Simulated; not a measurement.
**Kick test of a cell of AlP**

The cell was found from a structure generator's guess, not taken from experiment.

Level of theory: DFT PBE, scalar-relativistic, plane waves, PAW. Settings: cutoff 420 eV, Γ-centred mesh 24×24×12 on the computed 2-atom cell, Gaussian smearing of 0.10 eV; no spin polarisation.

The cell below (2 atoms, space group P6/mmm (No. 191)) is relaxed within its symmetry.

```
CELL_PARAMETERS angstrom
2.72000 0.00000 0.00000
-1.36000 2.35559 0.00000
0.00000 0.00000 5.07147
ATOMIC_POSITIONS crystal
Al 0.00000 0.00000 0.00000
P 0.00000 0.00000 0.50000
```

For the test a repeat of it with 4 atoms (edges 2.72, 4.71, 5.07 Å) was strained at random (σ = 1.5 % a component), the atoms were moved at random (σ = 0.05 Å), and all was relaxed again on a coarse 8×6×4 mesh (in the run’s order of axes) with 0.20 eV smearing, with no symmetry imposed.

**Question.** Is the structure stable against such a distortion?

**Answer.** It doesn't return. The energy falls by 93 meV/atom on that mesh, the volume changes by 5.4 %, and the end has space group P2/m (No. 10) at a loose tolerance. Relaxed again on an 18×10×10 mesh with 0.10 eV smearing, the new structure lies 79 meV/atom below the first (mesh in the axes of the run's cell; the cell below is made exact in the group named). Space group P2/m (No. 10), monoclinic, a = 2.659 Å, b = 5.032 Å, c = 5.165 Å, β = 95.1°. Around Al lie 2 P at 2.56 Å and 5 Al at 2.66–2.87 Å; P has 1 P at 2.19 Å and 2 Al at 2.56 Å.

```xyz
4
Lattice="2.6593 0.0000 0.0000 0.0000 5.0322 0.0000 -0.4605 0.0000 5.1441" Properties=species:S:1:pos:R:3 pbc="T T T"
Al    0.4831    0.0000    1.3278
Al    1.7157    0.0000    3.8163
P     2.0991    2.5161    4.0514
P     0.0998    2.5161    1.0927
```

Wall-clock times, where recorded: PBE single point (4 atoms), 5.5 s; PBE cell relaxation (3 runs, 2 to 4 atoms), 67 s to 3.9 min each. They ran on one thread of Intel Xeon at 2.7 GHz. Launch command: `dft run input.yaml --threads 1 --pin off --max-ram 2560MiB --backend cpu --events-out ev --progress --plain --runs-dir out`. Each time covers all that its run computed. The hosts were shared with other jobs. The program was a development build.
